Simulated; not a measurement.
**Structures of B3Pt: which is lowest?**

Plane-wave DFT with scalar-relativistic PAW potentials, cutoff 420 eV, Γ-centred meshes chosen by cell and gap, Gaussian smearing with energies taken to zero width. Every cell was relaxed (cell and atoms) in a run of its own, within the symmetry of its start. Functional: PBE.

Relaxed structures (starts from databases or built by putting these elements on another compound's sites):
A. Fm-3m, 4 atoms in the computed cell, a = 5.282 Å; sites (symmetry × multiplicity) B -43m × 8 + m-3m × 4, Pt m-3m × 4; start: built
B. Pm-3n, 8 atoms in the computed cell, a = 4.170 Å; sites (symmetry × multiplicity) B -4m.2 × 6, Pt m-3. × 2; start: built
C. Pm-3m, 4 atoms in the computed cell, a = 3.315 Å; sites (symmetry × multiplicity) B 4/mm.m × 3, Pt m-3m × 1; start: built

Problem. Rank them by energy. Could pressure change the order?

Solution.
| structure | group | E − E(lowest) (meV/atom) | V (Å³/atom) | gap on mesh (eV) |
| --- | --- | --- | --- | --- |
| B | Pm-3n | 0.0 | 9.07 | 0.00 |
| A | Fm-3m | 388 | 9.21 | 0.00 |
| C | Pm-3m | 388 | 9.10 | 0.00 |

B is lowest, 388 meV/atom under A. The lowest is also the densest of these, so pressure wouldn't bring one of the others in at first order. Other structures may lie lower than all of these, and vibrations aren't counted.

Spin-orbit coupling is left out, which matters for the bands of heavy elements.

Cost: 3 timed runs behind this (PBE cell relaxation; inputs of 4 to 8 atoms) took 14 to 36 s of wall time each, on one thread of Arm Neoverse V1. Launch command: `dft run input.yaml --threads 1 --pin off --max-ram 2560MiB --backend cpu --events-out ev --progress --plain --runs-dir out`. The hosts were shared with other jobs. The program was a development build.
